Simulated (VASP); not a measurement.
Crystal: VN.

```
CELL_PARAMETERS angstrom
0.00000 2.04000 2.04000
2.04000 0.00000 2.04000
2.04000 2.04000 0.00000
ATOMIC_POSITIONS crystal
V 0.00000 0.00000 0.00000
N 0.50000 0.50000 0.50000
```

The cell was built by a generator and needn't be a form met in nature.

- Program: VASP 6.6.1
- Task: relaxation of cell and atoms
- Functional: PBE
- Potentials or basis: VASP PAW PBE potentials, release 64 (V_sv, N)
- Cutoff: 600 eV
- k mesh: 18 × 18 × 18
- Occupations: methfessel-paxton, width 0.1 eV
- Spin: no spin polarisation

At the start: pressure 9.6 GPa; volume 8.49 Å³/atom.

Question: Where does the relaxation end?

Answer: Over 4 steps the energy falls by 7.2 meV/atom and the volume is 8.73 Å³/atom (+2.9 %); space group Fm-3m (No. 225, to 0.05 Å).

Step by step:
```tsv
step	energy change (eV)	largest force (eV/Å)	pressure (GPa)	volume (Å³)
1	0.0000	0.0000	9.56	16.98
2	0.0174	0.0000	-12.57	18.25
3	-0.0143	0.0000	-0.14	17.48
4	-0.0144	0.0000	0.04	17.47
```

Final structure:
```yaml
crystal:
  lattice:
    - [0.00000, 2.05944, 2.05944]
    - [2.05944, 0.00000, 2.05944]
    - [2.05944, 2.05944, 0.00000]
  atoms:
    - { symbol: V, position: [0.00000, 0.00000, 0.00000] }
    - { symbol: N, position: [0.50000, 0.50000, 0.50000] }
```

Caveat: the run has no spin polarisation.

The PBE cell relaxation behind this (2 atoms in its input) took 40 s on one MPI rank of Intel Xeon 6975P-C (Granite Rapids). Launch command: `mpirun -np 1 vasp_std > vasp.out`. The host was shared with other jobs, which can slow a run.
